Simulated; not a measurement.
Method: DFT PBE, scalar-relativistic, plane waves, PAW, and for the lanthanide a 4f-in-core norm-conserving potential. All cells share a 690 eV cutoff and Γ-centred k meshes spaced at most about 0.3 Å⁻¹ (about 0.25 or finer for metals, 2π included). No spin polarisation.

These are static total energies at zero pressure.

**Question.** Order these relaxed structures of Tm3C2 by energy, lowest first, with the energy over the lowest of them.
1.

Space group P-4m2 (No. 115). a = 3.509 Å, b = 3.509 Å, c = 6.967 Å, α = 90.00°, β = 90.00°, γ = 90.00°
```json
{"atom": "Tm", "site": "2g", "symmetry": "2mm.", "x": "0.0000", "y": "0.5000", "z": "0.3531"}
{"atom": "Tm", "site": "1b", "symmetry": "-4m2", "x": "0.5000", "y": "0.5000", "z": "0.0000"}
{"atom": "C", "site": "2g", "symmetry": "2mm.", "x": "0.5000", "y": "0.0000", "z": "0.2873"}
```

2.

Space group Pm-3m (No. 221). a = 4.606 Å, b = 4.606 Å, c = 4.606 Å, α = 90.00°, β = 90.00°, γ = 90.00°
```
atom  site  symmetry       x       y       z
  Tm    3d    4/mm.m  0.5000  0.0000  0.0000
   C    1a      m-3m  0.0000  0.0000  0.0000
   C    1b      m-3m  0.5000  0.5000  0.5000
```

**Answer.** 1 (0 meV/atom), 2 (409 meV/atom). Counting C atoms around Tm (those within 1.25 times the shortest such distance or 1.15 times the sum of covalent radii, 1.27 where that leaves under three; a plus sign parts nearer from farther groups; a slash parts the counts of unlike sites): cell 1 has Tm 4/5; cell 2 has Tm 2+4. Both come from invented guesses. Even the lowest of the cells shown lies +0.04 eV/atom against the elements.

In P-4m2, Pm-3m an odd number of valence electrons (the lanthanide is held trivalent, its 4f shell in the core) allows no gap without spin; another valence of the lanthanide, a larger cell or a magnetic state could open one. Cells relaxed within their symmetry can be saddle points. Some types were kept out of the candidates beforehand, so the set may lack a known form.

The lanthanide is trivalent by construction, without f bands, f moments or other valences. The reference runs of the other elements, and any phases without the lanthanide, used 420 eV, which shifts energies against them by under 10 meV/atom. The lanthanide's reference is the lowest of its hcp, dhcp and fcc cells.
